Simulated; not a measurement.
**Equation of state of TiAs**

```cif
data_structure
_symmetry_space_group_name_H-M 'Pm-3m'
_symmetry_Int_Tables_number 221
_cell_length_a 3.1951
_cell_length_b 3.1951
_cell_length_c 3.1951
_cell_angle_alpha 90.000
_cell_angle_beta 90.000
_cell_angle_gamma 90.000
_cell_volume 32.62
loop_
_atom_site_label
_atom_site_type_symbol
_atom_site_symmetry_multiplicity
_atom_site_Wyckoff_symbol
_atom_site_fract_x
_atom_site_fract_y
_atom_site_fract_z
_atom_site_occupancy
Ti1 Ti 1 a 0.00000 0.00000 0.00000 1
As1 As 1 b 0.50000 0.50000 0.50000 1
```

The runs use the primitive cell with vectors (3.195, 0.000, 0.000), (0.000, 3.195, 0.000), (0.000, 0.000, 3.195) Å, to which the k mesh refers.

The cell was built from the CsCl type and relaxed in the same program, and has space group Pm-3m; it needn't be a known or the stable phase.

Spin polarisation is left out, and whether a magnetic state lies lower isn't shown here.

All numbers are computed: DFT, PBE, all-electron LAPW, scalar-relativistic; DFT, PBE, PAW with the program's default frozen-core files, scalar-relativistic.

For LAPW: a Γ-centred 12×12×12 k mesh, Fermi–Dirac smearing of 0.03 eV, basis error target 0.25 meV/atom, no spin polarisation. PAW takes a cutoff of 420 eV at this cell. The runs share mesh, smearing and spin set-up. Plane-wave (PAW) pressures include the program's estimate of the Pulay term.

The cell above is scaled evenly, with fractional coordinates and shape held.

```
V/V(cell)  V (Å³/atom)  P, LAPW (GPa)  P, PAW (GPa)  free energy over the lowest listed, PAW (meV/atom)
   0.9405       15.339              ?             ?                                                   ?
   0.9700       15.820           3.91          3.92                                                 5.9
   1.0000       16.309           0.00          0.01                                                 0.0
   1.0300       16.798          -3.34         -3.33                                                 5.2
   1.0600       17.288          -6.20         -6.19                                                19.9
```

**Question.** Fill in the row V/V(cell) = 0.9405.

**Answer.** P, LAPW (GPa) = 8.41, P, PAW (GPa) = 8.42, free energy over the lowest listed, PAW (meV/atom) = 24.2.

**Question.** What do Birch–Murnaghan fits to the pressures give?

**Answer.** LAPW: V0 = 16.31 Å³/atom, B0 = 120 GPa, B0′ = 4.2; PAW: V0 = 16.31 Å³/atom, B0 = 120 GPa, B0′ = 4.2.

PAW's V0 lies 0.01 % from the all-electron value and its B0 0.0 %. Symmetry fixes shape and coordinates here, so this is the relaxed modulus.

Run times: 10 timed runs behind this (inputs of 2 atoms) took 6.8 to 47 s of wall time each (median 29 s), on one thread of Arm Neoverse N1. Launch command: `dft run input.yaml --threads 1 --pin off --max-ram 2048MiB --backend cpu --events-out ev --progress --plain --runs-dir out`. The hosts were shared, so the times are rough. The program was a development build.
